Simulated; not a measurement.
Computed with DFT PBE, scalar-relativistic, plane waves, PAW. All cells share a 420 eV cutoff and Γ-centred k meshes spaced at most about 0.3 Å⁻¹ (about 0.25 or finer for metals, 2π included). No spin polarisation.

Each guess is relaxed in cell and atoms at zero pressure, on a coarse mesh first where it starts far from rest and then on a converged one. The steps can't lower the symmetry of the start, but it can rise. Energies are static (0 K, no zero-point motion).

Two unrelaxed guesses for Ga3Sb2As:

A.

```yaml
crystal:
  lattice:
    - [4.02512, 0.00000, 0.00000]
    - [-2.01256, 3.48586, 0.00000]
    - [0.00000, 0.00000, 19.91433]
  atoms:
    - { symbol: Ga, position: [0.33333, 0.66667, 0.33333] }
    - { symbol: Ga, position: [0.33333, 0.66667, 0.66666] }
    - { symbol: Ga, position: [0.33333, 0.66667, 0.99999] }
    - { symbol: Ga, position: [0.66667, 0.33333, 0.16666] }
    - { symbol: Ga, position: [0.66667, 0.33333, 0.49999] }
    - { symbol: Ga, position: [0.66667, 0.33333, 0.83333] }
    - { symbol: Sb, position: [0.33333, 0.66667, 0.12467] }
    - { symbol: Sb, position: [0.33333, 0.66667, 0.79134] }
    - { symbol: Sb, position: [0.66667, 0.33333, 0.29134] }
    - { symbol: Sb, position: [0.66667, 0.33333, 0.62467] }
    - { symbol: As, position: [0.33333, 0.66667, 0.45801] }
    - { symbol: As, position: [0.66667, 0.33333, 0.95801] }
```

B.

```yaml
crystal:
  lattice:
    - [4.03837, 0.00000, 0.00000]
    - [-2.01918, 3.49733, 0.00000]
    - [0.00000, 0.00000, 9.89194]
  atoms:
    - { symbol: Ga, position: [0.00000, 0.00000, 0.00000] }
    - { symbol: Ga, position: [0.33333, 0.66667, 0.66667] }
    - { symbol: Ga, position: [0.66667, 0.33333, 0.33333] }
    - { symbol: Sb, position: [0.66667, 0.33333, 0.58333] }
    - { symbol: Sb, position: [0.00000, 0.00000, 0.25000] }
    - { symbol: As, position: [0.33333, 0.66667, 0.91667] }
```

**Question.** Where do they end, and which end is lower?

**Answer.** B ends lower, by 13 meV/atom. A: P6_3mc at 23.3 Å³/atom → P6_3mc at 27.9 Å³/atom; B: P3m1 at 23.3 Å³/atom → P3m1 at 27.9 Å³/atom. Counting As or Sb atoms around Ga (for each partner element, those within 1.25 times its shortest distance or 1.15 times the sum of covalent radii, where it is the nearest in units of that sum or under 1.3), the end of A and the end of B both have Ga 4. End of A. Conventional cell: a = 4.275 Å, c = 21.135 Å. Ga on its first site is surrounded by 1 As at 2.50 Å and 3 Sb at 2.65 Å; Sb on its first site is surrounded by 4 Ga at 2.65–2.70 Å; As has 4 Ga at 2.50–2.58 Å; 3 more sites not described. End of B. Conventional cell: a = 4.291 Å, c = 10.502 Å. Ga on its first site has 1 As at 2.49 Å and 3 Sb at 2.65 Å; around Sb on its first site lie 4 Ga at 2.65–2.68 Å; As is surrounded by 4 Ga at 2.49–2.59 Å; 3 more sites not described.

Ends held by symmetry can be saddle points. For metals, differences of a few meV/atom aren't resolved. These runs have no spin–orbit coupling, which can matter for Sb.
